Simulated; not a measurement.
PAs (buckled honeycomb monolayer), relaxed with r2SCAN. In-plane lattice: a = 3.433 Å, b = 3.433 Å, γ = 120.0°; thickness between the outer nuclei 1.30 Å. P has 3 As at 2.37 Å; As has 3 P at 2.37 Å.

```xyz
2
Lattice="3.4335 0.0000 0.0000 -1.7167 2.9735 0.0000 0.0000 0.0000 26.2828" Properties=species:S:1:pos:R:3 pbc="T T F"
P     0.0000    1.9823    8.4712
As    1.7167    0.9912    9.7702
```
Periodic in the plane only; c spans the vacuum.

The questions ask for values computed with an electronic-structure code on this geometry. Values at 0 K without nuclear motion; no magnetic order is allowed, and the phase may be a hypothetical one.

Given (12×12×1 mesh): The LDA gap is indirect, 1.80 eV (Γ to Γ–M (0.67 of the way from Γ)), below the direct gap of 2.02 eV at Γ–M (0.60 of the way from Γ).

Q: How does the gap change from LDA to PBE (12×12×1)?

A: PBE gives an indirect gap of 1.90 eV, from Γ to Γ–M (0.67 of the way from Γ); the least direct gap is 2.14 eV at Γ–M (0.60 of the way from Γ). The gap differs by +0.10 eV from LDA's.

Q: Estimate the gap with HSE06 on 6×6×1.

A: HSE06 gives an indirect gap of 2.58 eV, from Γ to Γ–M (0.67 of the way from Γ); the least direct gap is 2.90 eV at Γ–M (0.60 of the way from Γ). The gap differs by +0.78 eV from LDA's.

Q: Order these levels by the gap that they give, smallest first.
A. PBE0
B. LDA
C. PBE
D. HSE06
E. r2SCAN

A: B (1.80 eV), C (1.90 eV), E (2.21 eV), D (2.58 eV), A (3.26 eV).

Q: What do these levels agree on?

A: r2SCAN covers 45 % of the step from PBE to HSE06. All these functionals give a gap of the same kind, indirect.

Where an edge lies off the special points, it is a point of the mesh or the k point where a search put PBE's edge or least direct gap, reused for the other functionals, whose own edges may lie a little apart.

The meshes of the hybrids are coarse, so their gaps aren't converged to the digits shown.
